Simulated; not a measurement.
Here is an unrelaxed guess for Zr₃F₂.

```
Zr F
1.0
     3.81332    0.00000    0.00000
     0.00000    3.81332    0.00000
     0.00000    0.00000    3.81332
Zr F
3 2
Direct
  0.00000 0.50000 0.50000
  0.50000 0.00000 0.50000
  0.50000 0.50000 0.00000
  0.50000 0.50000 0.50000
  0.00000 0.00000 0.00000
```

All numbers below come from DFT PBE, scalar-relativistic, plane waves, PAW. Settings: cutoff 420 eV, Γ-centred mesh 4×4×4 on the computed 5-atom cell, Gaussian smearing of 0.10 eV; no spin polarisation.

Energies over the elements count from the elements' standard structures at the same level (F₂ as a molecule), with no fitted energy shifts.

Question: How far from equilibrium is it?

Answer: The pressure is 122.4 GPa (it wants to expand), the largest force is 0.00 eV/Å (symmetry fixes the atoms), and the energy is +1.39 eV/atom against the elements. The shortest distance is 1.91 Å.

Question: Is it a good guess?

Answer: A poor one: relaxing gains about 1.8 eV/atom (the start's value is from the coarse mesh, so the gain is rough) in 13 ionic steps and ends at −0.44 eV/atom on the finer mesh. The symmetry stays Pm-3m (No. 221). The volume per atom grows by 65.2 %, from 11.1 to 18.3 Å³. The shortest distance goes from 1.91 Å (Zr–F) to 2.25 Å (Zr–F). Conventional cell: a = 4.508 Å. Zr has 2 F at 2.25 Å, 4 F at 3.19 Å and 8 Zr at 3.19 Å; F on its first site has 6 Zr at 2.25 Å; F on its second site is surrounded by 12 Zr at 3.19 Å.

The last run used an 8×8×8 mesh for its 5-atom cell and Gaussian smearing of 0.10 eV. The cell is a metal run without spin; a magnetic state may lie lower. The relaxation can't lower the symmetry of the start, and the grade says only how near the guess is to its own end. Symmetry constrained the relaxation, so the result can be a saddle point. Another cell of Zr3F2 relaxed alike, in R32, lies 0.58 eV/atom lower, so this cell isn't the stable form at this level.

Wall times with 5 atoms in the input, where recorded: PBE single point (2 runs), 2.4 to 11 s each; PBE cell relaxation (3 runs), 26 s to 4.3 min each. They ran on one thread of Intel Xeon Platinum 8259CL (Skylake/Cascade Lake). Launch command: `dft run input.yaml --threads 1 --pin off --max-ram 2560MiB --backend cpu --events-out ev --progress --plain --runs-dir out`. The times give a sense of scale, and aren't a controlled comparison. The hosts were shared with other jobs. The program was a development build.
